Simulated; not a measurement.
## CdS (P6_3mc) at 3 levels of theory

One geometry, relaxed with PBE; plane waves with PAW potentials, scalar-relativistic. No spin polarisation. Gaps are the least over mesh and band path; pressure is positive in compression, and isn't given for hybrids.

```yaml
crystal:
  lattice:
    - [4.19772, 0.00000, 0.00000]
    - [-2.09886, 3.63533, 0.00000]
    - [0.00000, 0.00000, 6.82294]
  atoms:
    - { symbol: Cd, position: [0.33333, 0.66667, 0.00392] }
    - { symbol: Cd, position: [0.66667, 0.33333, 0.50392] }
    - { symbol: S, position: [0.33333, 0.66667, 0.38108] }
    - { symbol: S, position: [0.66667, 0.33333, 0.88108] }
```

```
level  cutoff (eV)  k mesh  gap (eV)  pressure (GPa)
  PBE          420   6×6×4      1.11             0.0
```

Q: What comes out on the same cell with r2SCAN, HSE06?

A:
```csv
level,cutoff (eV),k mesh,gap (eV),pressure (GPa)
r2SCAN,500,6×6×4,1.57,-1.4
HSE06,420,6×6×4,2.13,-
```

The cell was reached from a generator's guess, though it ends in a space group that the part of the Crystallography Open Database at hand lists for this formula.

Wall time of the runs with 4 atoms in the input, where recorded: PBE cell relaxation (2 runs), 4 to 6.7 s each; PBE single point, 34 s; r2SCAN single point, 45 s; HSE06 single point, 9.8 min. They ran on one thread of AMD EPYC 9R45 (Zen 5). Each time covers all that its run computed. The hosts were shared with other jobs. The program was a development build.
